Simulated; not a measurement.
**One structure, 3 elements: CdF3, CdBr3, CdI3**

Plane-wave DFT with scalar-relativistic PAW potentials, cutoff 420 eV, Γ-centred meshes chosen by cell and gap, Gaussian smearing with energies taken to zero width. Every cell was relaxed (cell and atoms) in a run of its own, within the symmetry of its start. Functional: PBE.

All members share space group Pm-3n and the same sites; only the element on one set of sites changes (F, Br, I). Members needn't be the stable form of their composition. Energies over the elements, where given, are against the elements' standard states in the same functional (H₂, N₂, O₂ and halogens uncorrected, Hg as a solid). The first member:

Space group Pm-3n (No. 223). a = 4.507 Å, b = 4.507 Å, c = 4.507 Å, α = 90.00°, β = 90.00°, γ = 90.00°
```csv
atom,site,symmetry,x,y,z
Cd,2a,m-3.,0.0000,0.0000,0.0000
F,6c,-4m.2,0.0000,0.5000,0.2500
```

```tsv
compound	V (Å³/atom)	a (Å)	energy over elements (eV/atom)	largest moment (μB)
CdF3	11.45	4.507	-1.421	0.34
CdI3	33.93	6.474	0.077	no spin
```

Task: Predict the member with Br.

Result: V (Å³/atom) 26.04, a (Å) 5.928, energy over elements (eV/atom) -0.090, largest moment (μB) no spin. Interpolating linearly in period between F and I would give 26.43 Å³/atom (1.5 % too large), with -0.422 eV/atom over the elements. Over the whole series the volume grows at each step down the group; all are metallic on the mesh; binding against the elements weakens. Less electronegative, larger anions gain less from charge transfer and lattice energy, in line with the weaker binding.

Spin-orbit coupling is left out, which matters for the bands of heavy elements. Spin polarisation was left out for CdBr3, CdI3 (a zero moment there is imposed), and a magnetic state may lie lower. Magnetic cells started from one order each; another order can shift an energy by tens of meV per atom.

Timing: 7 timed runs behind this (inputs of 2 to 8 atoms) took 3.8 to 53 s of wall time each (median 13 s), on one thread of Arm Neoverse V2 or Intel Xeon 6975P-C (Granite Rapids), where recorded. Launch command of the longest: `dft run input.yaml --threads 1 --pin off --max-ram 2560MiB --backend cpu --events-out ev --progress --plain --runs-dir out`. Some hosts were shared with other jobs. The program was a development build.
